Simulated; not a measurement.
# GdSi2 in the MoSi2-type structure

Computed with an electronic-structure code (plane waves, PAW, 420 eV cutoff): PBE+U (U_eff = 6 eV on Gd 4f), scalar-relativistic, collinear spin, 12×12×12 k-mesh, Gaussian smearing of 0.05 eV. The datasets are the program's generated set soft_2.

```cif
data_structure
_symmetry_space_group_name_H-M 'I4/mmm'
_symmetry_Int_Tables_number 139
_cell_length_a 3.3979
_cell_length_b 3.3979
_cell_length_c 10.1407
_cell_angle_alpha 90.000
_cell_angle_beta 90.000
_cell_angle_gamma 90.000
_cell_volume 117.08
loop_
_atom_site_label
_atom_site_type_symbol
_atom_site_symmetry_multiplicity
_atom_site_Wyckoff_symbol
_atom_site_fract_x
_atom_site_fract_y
_atom_site_fract_z
_atom_site_occupancy
Gd1 Gd 2 a 0.00000 0.00000 0.00000 1
Si1 Si 4 e 0.00000 0.00000 0.29493 1
```

This is a trial structure made by placing the elements on a prototype's sites, so it needn't be the stable form.

Magnetic state: ferromagnetic, site spin moments Gd 7.29 μB.

The cell above was scaled in volume, and shape and atoms were relaxed at each volume within its symmetry. Energies are counted from the cell above.

```json
{"V (Å³/atom)": "18.44", "ΔE (meV/atom)": "17.1", "P (GPa)": "5.3", "largest moment (μB)": "7.28"}
{"V (Å³/atom)": "18.73", "ΔE (meV/atom)": "8.8", "P (GPa)": "3.7", "largest moment (μB)": "7.28"}
{"V (Å³/atom)": "19.12", "ΔE (meV/atom)": "2.1", "P (GPa)": "1.8", "largest moment (μB)": "7.28"}
{"V (Å³/atom)": "19.51", "ΔE (meV/atom)": "0.0", "P (GPa)": "0.0", "largest moment (μB)": "7.29"}
{"V (Å³/atom)": "19.90", "ΔE (meV/atom)": "2.0", "P (GPa)": "-1.6", "largest moment (μB)": "7.29"}
{"V (Å³/atom)": "20.29", "ΔE (meV/atom)": "7.8", "P (GPa)": "-3.1", "largest moment (μB)": "7.29"}
{"V (Å³/atom)": "20.88", "ΔE (meV/atom)": "22.7", "P (GPa)": "-5.0", "largest moment (μB)": "7.30"}
{"V (Å³/atom)": "21.46", "ΔE (meV/atom)": "44.0", "P (GPa)": "-6.6", "largest moment (μB)": "7.30"}
```

Problem. What do the points give for the equilibrium volume, the bulk modulus and its pressure derivative (third-order Birch–Murnaghan)?

Solution. V0 = 19.51 Å³/atom, B0 = 85 GPa, B0′ = 4.2.

B0·V0 = 84.9 GPa × 19.51 Å³ = 10.33 eV/atom sets the scale: near the minimum ΔE ≈ ½ B0 V0 x², with x = V/V0 − 1, and a pressure of 0.8 GPa squeezes the volume by about 1 %. At the ends of the curve: x = −5.5 % predicts 15.5 meV/atom and the run gives 17.1; x = +10.0 % predicts 51.9 meV/atom and the run gives 44.0. Compression costs more and expansion less than the parabola says, since the crystal stiffens as it shrinks; B0′ measures that.

Spin–orbit coupling, which matters for such heavy elements, is left out. The run wasn't fully tested for a lower electronic state. Site moments are of spin, integrated over atomic spheres. The moments were started parallel, and the real magnetic order may be another. The run is a metal.

Cost: 8 of the runs behind this (inputs of 3 atoms) took 67 s to 1.7 min of wall time each (median 74 s), on 2 threads of Arm Neoverse V1. Launch command: `dft run input.yaml --threads 2 --pin off --max-ram 2662MiB --backend cpu --events-out ev --progress --plain --runs-dir out`. The hosts were shared, so the times are rough. The program was a development build.
